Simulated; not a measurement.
Computed with DFT PBE, scalar-relativistic, plane waves, PAW. All cells share a 420 eV cutoff and Γ-centred k meshes spaced at most about 0.3 Å⁻¹ (about 0.25 or finer for metals, 2π included). No spin polarisation.

Temperature and zero-point effects are left out.

Two relaxed structures of Si2As:

A.

```xyz
6
Lattice="3.7182 0.0000 0.0000 0.0000 7.0343 0.0000 0.0000 0.0000 5.8555" Properties=species:S:1:pos:R:3 pbc="T T T"
Si    0.0000    5.8607    2.5840
Si    0.0000    1.1736    2.5840
Si    1.8591    2.3435    3.2715
Si    1.8591    4.6907    3.2715
As    0.0000    0.0000    0.5125
As    1.8591    3.5171    5.3429
```

B.

```xyz
6
Lattice="3.5932 0.0000 0.0000 0.0000 3.5932 0.0000 0.0000 0.0000 7.9188" Properties=species:S:1:pos:R:3 pbc="T T T"
Si    0.0000    0.0000    0.0000
Si    1.7966    1.7966    0.0000
Si    1.7966    0.0000    5.5204
Si    0.0000    1.7966    2.3984
As    1.7966    0.0000    2.8736
As    0.0000    1.7966    5.0452
```

Question: Which would you expect to be lower, and how large is the difference?

Answer: A is lower, by 38 meV/atom. A has space group Pmmn (No. 59), 25.5 Å³/atom and no gap on its mesh; B has space group P4/nmm (No. 129), 17.0 Å³/atom and no gap. Counting As atoms around Si (those within 1.25 times the shortest such distance or 1.15 times the sum of covalent radii, 1.27 where that leaves under three; the shortest distance is added where it exceeds 1.18 times the sum of covalent radii; a slash parts the counts of unlike sites), A has Si 1 and B has Si 4 from 3.4 Å/5. A and B both hold Si–Si nets. Even the lower one lies +0.39 eV/atom against the reference forms of the elements (uncorrected), so neither is stable at this level. Both come from invented guesses. The lowest form computed isn't among them: it has space group I4_1/amd (No. 141), 17.0 Å³/atom and lies 138 meV/atom below the best shown.

No dispersion correction is applied, so the spacing and binding between layers, chains or molecules are poorly described (Pmmn), and this can change margins and order among such cells. Cells relaxed within their symmetry can be saddle points. Some types were kept out of the candidates beforehand, so the set may lack a known form.
